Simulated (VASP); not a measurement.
# H2ClF in VASP: a series of runs, part 2 of 2

VASP 6.6.1. Earlier steps stand in the parts before.

## (4) Single point, PBE

Input file INCAR:

```
PREC     = Accurate       # precision mode
ENCUT    = 520            # plane-wave cutoff, eV
EDIFF    = 1E-6           # SCF threshold, eV
ISMEAR   = -1             # smearing method
SIGMA    = 0.02           # smearing width, eV
LREAL    = Auto         
LASPH    = T              # aspherical terms in the spheres
NELM     = 100            # most SCF steps
ALGO     = Fast           # electronic algorithm
ISIF     = 2              # what is computed and relaxed
LWAVE    = F              # write WAVECAR
LCHARG   = F              # write CHGCAR
GGA      = PE             # functional
NBANDS   = 56             # bands
```

Input file KPOINTS:

```
Automatic mesh
0
Gamma
  1 1 1
```

Input file POSCAR:

```
H2ClF
1.0
    8.2056080000      0.0000000000      0.0000000000
    0.0000000000      8.2056080000      0.0000000000
    0.0000000000      0.0000000000      8.2056080000
F H Cl
5 10 5
Direct
    0.7641846893      0.6935256961      0.6119351546
    0.5167441584      0.0582406569      0.9400887783
    0.4153744610      0.4747606759     -0.0882810878
    0.7157178359      0.2473430366      0.5209607868
    0.7323284271     -0.0487105891      0.3960584030
    0.7836957359      0.6525293433      0.5098951839
    0.5149770742      0.1747707178      0.9559437887
    0.4819143201      0.5639070255     -0.0675026153
    0.6069263850      0.2673903019      0.5249580531
    0.6510303685      0.0199253974      0.3457391579
    0.0515988578      0.4338130703      1.0336833054
    0.7574088355      0.6588542860      0.8751575752
    0.1685920166      0.3722819808      0.3893556699
    0.1471067104      0.8806294427     -0.1231109261
    0.7932014300      0.5955926727      0.2194840407
    0.0512454409      0.4245754854      0.8719524501
    0.6386364057      0.7301713657      0.9594657702
    0.2636002110      0.2454540846      0.3762914339
    0.1843982798      0.9150693038      0.0229964678
    0.9097680513      0.5548278689      0.3216580660
```

Potentials or basis: VASP PAW PBE potentials, release 64 (F, H, Cl).

Launch:

```bash
$ cat potpaw_PBE.64/F/POTCAR potpaw_PBE.64/H/POTCAR potpaw_PBE.64/Cl/POTCAR > POTCAR
$ mpirun -np 1 vasp_gam > vasp.out
```

OUTCAR:

```text
PREC = Accurate
   ENCUT = 520
   EDIFF = 1E-6
   ISMEAR = -1
   LREAL = Auto
   LASPH = T
   NELM = 100
   ISIF = 2
   GGA = PE

 ion  position               nearest neighbor table
   1  0.764  0.694  0.612-   6 0.92
   2  0.517  0.058  0.940-   7 0.97
   3  0.415  0.475  0.912-   8 0.93
   4  0.716  0.247  0.521-   9 0.91
   5  0.732  0.951  0.396-  10 0.97
   6  0.784  0.653  0.510-   1 0.92
[... 12 lines left out ...]
  19  0.184  0.915  0.023-  14 1.27
  20  0.910  0.555  0.322-  15 1.32

  LATTYP: Found a simple cubic cell.
 ALAT       =     8.2056080000

  Lattice vectors:

 A1 = (   8.2056080000,   0.0000000000,   0.0000000000)
 A2 = (   0.0000000000,   8.2056080000,   0.0000000000)
 A3 = (   0.0000000000,   0.0000000000,   8.2056080000)

Analysis of symmetry for initial positions (statically):
=====================================================================
 Subroutine PRICEL returns:
 Original cell was already a primitive cell.

 Routine SETGRP: Setting up the symmetry group for a
 simple cubic supercell.

 Subroutine GETGRP returns: Found  1 space group operations
 (whereof  1 operations were pure point group operations)
 out of a pool of 48 trial point group operations.

The static configuration has the point symmetry C_1 .

Analysis of symmetry for dynamics (positions and initial velocities):
=====================================================================
 Subroutine PRICEL returns:
 Original cell was already a primitive cell.

 Routine SETGRP: Setting up the symmetry group for a
 simple cubic supercell.

 Subroutine GETGRP returns: Found  1 space group operations
 (whereof  1 operations were pure point group operations)
 out of a pool of 48 trial point group operations.

The dynamic configuration has the point symmetry C_1 .

 Subroutine INISYM returns: Found  1 space group operations
 (whereof  1 operations are pure point group operations),
[... 132 lines left out ...]
   LORBIT       =      0    0 simple, 1 ext, 2 COOP (PROOUT), +10 PAW based schemes
   GGA     = PE    functional components
   LHFCALC =     F    Hartree Fock is set to
   AEXX    =    0.0000 exact exchange contribution
   IVDW    =     0    specifies the selected vdW correction
   LEPSILON=     F    determine dielectric tensor
   LRPA    =     F    only Hartree local field effects (RPA)
 non-spin polarized calculation
 RMM-DIIS sequential band-by-band and
  energy-cutoff  :      520.00
  volume of cell :      552.50
 maximum number of plane-waves:      7398
 NGX is ok and might be reduce to    64
   NGX = 31   NGY = 31   NGZ = 31

 number of electron      79.9999985 magnetization

 Free energy of the ion-electron system (eV)
  ---------------------------------------------------
  ext. energy  EPLUGINS =         0.00000000
  ---------------------------------------------------
  free energy    TOTEN  =       -70.33144795 eV

  energy without entropy =      -70.33144795  energy(sigma->0) =      -70.33144795

 E-fermi :  -4.5169     XC(G=0):  -5.0377

 val. band max:       -5.0887766966   @ k =   0.0000   0.0000   0.0000
 cond. band min:      -0.1645165720   @ k =   0.0000   0.0000   0.0000
 fundamental gap:      4.9242601245
 Fermi energy:        -4.5168778038

 k-point     1 :       0.0000    0.0000    0.0000
  band No.  band energies     occupation
      1     -27.8329      2.00000
      2     -27.3536      2.00000
      3     -27.1112      2.00000
      4     -27.0730      2.00000
      5     -26.9832      2.00000
      6     -19.6811      2.00000
[... 44 lines left out ...]
     51       3.7080      0.00000
     52       3.9006      0.00000
 [bands above 52 left out]

------------------------ aborting loop because EDIFF is reached ----------------------------------------

  FORCE on cell =-STRESS in cart. coord.  units (eV):
  Direction    XX          YY          ZZ          XY          YZ          ZX
  --------------------------------------------------------------------------------------
  -------------------------------------------------------------------------------------
  Total        1.6065799      0.8406916      0.5761928      2.5086068      1.6054670     -1.0215023
  in kB        4.6588703      2.4378949      1.6708831      7.2746294      4.6556431     -2.9622221
  external PRESSURE =       2.9225494 kB  Pullay stress =       0.0000000 kB

 VOLUME and BASIS-vectors are now :
 -----------------------------------------------------------------------------
  energy-cutoff  :      520.00
  volume of cell :      552.50
      direct lattice vectors                 reciprocal lattice vectors
     8.205608000  0.000000000  0.000000000     0.121867874  0.000000000  0.000000000
     0.000000000  8.205608000  0.000000000     0.000000000  0.121867874  0.000000000
     0.000000000  0.000000000  8.205608000     0.000000000  0.000000000  0.121867874

 POSITION                                       TOTAL-FORCE (eV/Angst)
 -----------------------------------------------------------------------------------
      6.27060      5.69080      5.02130        -0.506123      0.678698      2.153801
      4.24020      0.47790      7.71400         0.135055      1.494582      0.220834
      3.40840      3.89570      7.48121        -1.073279     -1.771008     -0.262167
      5.87290      2.02960      4.27480         1.807205     -0.148217     -0.119269
      6.00920      7.80591      3.24990        -1.014636      0.505515     -0.840581
      6.43070      5.35440      4.18400         0.483745     -0.641839     -1.672710
[... 12 lines left out ...]
      1.51310      7.50870      0.18870        -0.081161      0.020677      0.558431
      7.46520      4.55270      2.63940        -0.381155      0.072278     -0.636616
 -----------------------------------------------------------------------------------
    total drift:                                0.004742      0.006954     -0.004144

  FREE ENERGIE OF THE ION-ELECTRON SYSTEM (eV)
  ---------------------------------------------------
  free  energy   TOTEN  =       -70.3314479520 eV

  energy  without entropy=      -70.3314479520  energy(sigma->0) =      -70.33144795
```

Wall time 40 s (1 thread of Intel Xeon 6975P-C (Granite Rapids), shared host); peak memory 0.54 GiB.

What came out:

* Free energy: -70.3314 eV
* Pressure: 0.3 GPa
* Largest force: 2.314 eV/Å
* Band gap on the k mesh: 4.92 eV, direct

Forces on the atoms (eV/Å):
```
F   -0.506  0.679  2.154
F    0.135  1.495  0.221
F   -1.073 -1.771 -0.262
F    1.807 -0.148 -0.119
F   -1.015  0.506 -0.841
H    0.484 -0.642 -1.673
H   -0.116 -1.079 -0.279
H    0.942  1.177  0.191
H   -2.003  0.445  0.236
H    1.101 -0.756  0.607
H    0.076 -0.071 -1.143
H   -0.701  0.347  0.290
H    0.359 -0.438 -0.015
H   -0.102 -0.111 -0.488
H    0.417 -0.048  0.166
Cl  -0.317  0.070  1.096
Cl   1.205 -0.109 -0.108
Cl  -0.230  0.361  0.045
Cl  -0.081  0.021  0.558
Cl  -0.381  0.072 -0.637
```

Levels at points of the mesh, in eV from the valence-band top:
```
           k point  band 37  band 38  band 39  band 40  band 41  band 42  band 43  band 44
(0.00, 0.00, 0.00)    -0.42    -0.18    -0.09     0.00     4.92     6.05     6.60     6.65
```

## (5) Molecular dynamics, PBE

Input file INCAR:

```
SYSTEM = H2ClF
PREC     = Accurate       ! precision mode
ENCUT    = 520            ! plane-wave cutoff, eV
EDIFF    = 1E-5           ! SCF threshold, eV
ISMEAR   = -1             ! smearing method
SIGMA    = 0.02           ! smearing width, eV
LREAL    = Auto         
LASPH    = .True.         ! aspherical terms in the spheres
NELM     = 100            ! most SCF steps
ALGO     = Normal         ! electronic algorithm
ISIF     = 2              ! what is computed and relaxed
LWAVE    = .False.        ! write WAVECAR
LCHARG   = .True.         ! write CHGCAR
GGA      = PE             ! functional
IBRION   = 0              ! ionic algorithm
NSW      = 40             ! ionic steps
POTIM    = 0.5            ! step
TEBEG    = 1000.0       
TEEND    = 1000.0       
ISYM     = 0            
NELMIN   = 4            
RANDOM_SEED= 532944 0 0   
MDALGO   = 3            
LANGEVIN_GAMMA= 20 20 20
```

Input file KPOINTS:

```
regular mesh
0
Gamma
  1 1 1
  0 0 0
```

Input file POSCAR:

```
H2ClF
1.0
    8.2056080000      0.0000000000      0.0000000000
    0.0000000000      8.2056080000      0.0000000000
    0.0000000000      0.0000000000      8.2056080000
F H Cl
5 10 5
Direct
    0.7796017700      0.8017668000      0.6772033700
    0.6067213200      0.1678000700      0.8117781100
    0.3745284000      0.5116774900     -0.0382964800
    0.7323990000      0.2683911800      0.5034270700
    0.6534124800     -0.0316680000      0.4509312200
    0.7325051600      0.8734578900      0.5963503700
    0.6349178900      0.2334515000      0.7204121700
    0.4505999600      0.6007799300     -0.0296076600
    0.7773842400      0.3580338700      0.4396998500
    0.6850290600      0.0813087200      0.4454381900
    0.1543410100      0.4598560100      0.9454637500
    0.6747726200      0.8008548400      0.8603308500
    0.2488308000      0.2503289700      0.2327541300
    0.1845353200      0.8206752800     -0.0073948900
    0.9156729900      0.4908805400      0.1910371800
    0.0080472800      0.3967443300      0.9482239300
    0.6012784500      0.7921658300      1.0034796300
    0.2261643300      0.2554693500      0.3902921300
    0.1461651400      0.8893457300      0.1304212900
    0.8560348800      0.5532068500      0.3263520700
```

Launch:

```bash
$ cat potpaw_PBE.64/F/POTCAR potpaw_PBE.64/H/POTCAR potpaw_PBE.64/Cl/POTCAR > POTCAR
$ mpirun -np 1 vasp_gam > vasp.out
```

Run time: 9.8 min. Hardware: 1 thread of Intel Xeon 6975P-C (Granite Rapids), shared host; peak memory 0.63 GiB.

Step by step:
```tsv
step	potential energy change (eV)	largest force (eV/Å)	pressure (GPa)	volume (Å³)	temperature (K)
1	0.0000	0.5381	-0.36	552.50	1065
2	0.0308	1.1740	-0.57	552.50	1056
3	0.1002	1.5997	-0.73	552.50	1003
4	0.1954	2.3552	-0.85	552.50	954
5	0.2873	2.7951	-0.96	552.50	909
6	0.3487	2.7209	-1.04	552.50	876
7	0.3762	2.4315	-1.08	552.50	860
8	0.3643	1.9607	-1.09	552.50	859
9	0.3501	1.7785	-1.07	552.50	866
10	0.3257	1.7616	-1.03	552.50	884
11	0.3098	1.7460	-0.89	552.50	902
12	0.3168	1.6873	-0.76	552.50	903
13	0.3460	2.0764	-0.64	552.50	907
14	0.3890	2.3690	-0.52	552.50	940
15	0.4286	2.5013	-0.43	552.50	968
16	0.4514	2.5026	-0.37	552.50	985
17	0.4695	2.3973	-0.33	552.50	1025
18	0.4896	2.1284	-0.29	552.50	1059
19	0.5147	1.6755	-0.25	552.50	1061
20	0.5464	1.7527	-0.18	552.50	1057
21	0.5740	1.8303	-0.08	552.50	1056
22	0.6065	1.7692	0.06	552.50	1086
23	0.6515	2.3198	0.18	552.50	1091
24	0.7022	3.3824	0.26	552.50	1069
25	0.7418	3.8514	0.33	552.50	1061
26	0.7557	3.5555	0.32	552.50	1028
27	0.7611	2.6531	0.23	552.50	972
28	0.7789	2.3249	0.04	552.50	951
29	0.8408	2.5206	-0.15	552.50	945
30	0.9182	2.6081	-0.35	552.50	940
31	0.9987	2.6001	-0.51	552.50	916
32	1.0744	2.5246	-0.68	552.50	910
33	1.1389	2.7561	-0.87	552.50	904
34	1.1768	2.9762	-1.05	552.50	887
35	1.1839	3.0797	-1.17	552.50	870
36	1.1742	3.1371	-1.24	552.50	849
37	1.1400	3.0647	-1.26	552.50	863
38	1.1040	2.9059	-1.20	552.50	904
39	1.0660	2.6586	-1.09	552.50	946
40	1.0350	2.3208	-0.92	552.50	939
```
